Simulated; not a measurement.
Ionic part of the dielectric constant of GaFeO₃, mode by mode

Level of theory: DFT PBE, scalar-relativistic, plane waves, PAW. Cutoff 420 eV, 6×6×6 k-points (Γ-centred), Gaussian smearing of 0.02 eV. Collinear spin, site moments 0.0, 0.0, -3.5, 3.5, 0.1, -0.1, 0.1, 0.1, -0.1, -0.1 μB. Phonons by linear response, acoustic sum rule imposed.

Space group R3c (No. 161), trigonal, a = 5.068 Å, c = 13.690 Å. Ga is surrounded by 3 O at 1.96 Å and 3 O at 2.10 Å; around Fe lie 3 O at 1.95 Å and 3 O at 2.13 Å; O is surrounded by 1 Fe at 1.95 Å, 1 Ga at 1.96 Å, 1 Ga at 2.10 Å and 1 Fe at 2.13 Å.

It was reached by relaxing an invented guess, and it needn't be the stable form of this composition.

The primitive cell has V = 101.52 Å³ and ε∞,zz = 11.422. Each polar mode adds Δε = (4.92064×10⁷/V)·S/ν² along z, with S its oscillator strength in e²/amu, ν in cm⁻¹ and V in Å³.

Q: From these modes, find each Δε and ε0,zz.
```csv
ν (cm⁻¹),S_zz (e²/amu)
203.45,0.09399
268.33,1.957
477.31,0.8433
491.99,0.2209
```

A:
```csv
ν (cm⁻¹),Δε
203.45,1.10
268.33,13.17
477.31,1.79
491.99,0.44
```

The sum is 16.50, so ε0,zz = 27.92; the run's tensor has 27.93.

Q: Where do the longitudinal modes lie for a wave vector along z?

A: At 205.86, 361.84, 488.58, 550.85 cm⁻¹. The Lyddane–Sachs–Teller product Π(ν_LO/ν_TO)² = 2.45 agrees with ε0/ε∞ = 2.45.

The PBE phonon run behind this took 13 min on 4 threads of Intel Xeon at 2.6 GHz (Ice Lake), with a peak memory of 4.5 GiB. The command was `dft run input.yaml --threads 4 --pin off --max-ram 8192MiB --backend cpu --events-out ev --progress --plain --runs-dir out`. The host was shared with other jobs. The program was a development build.
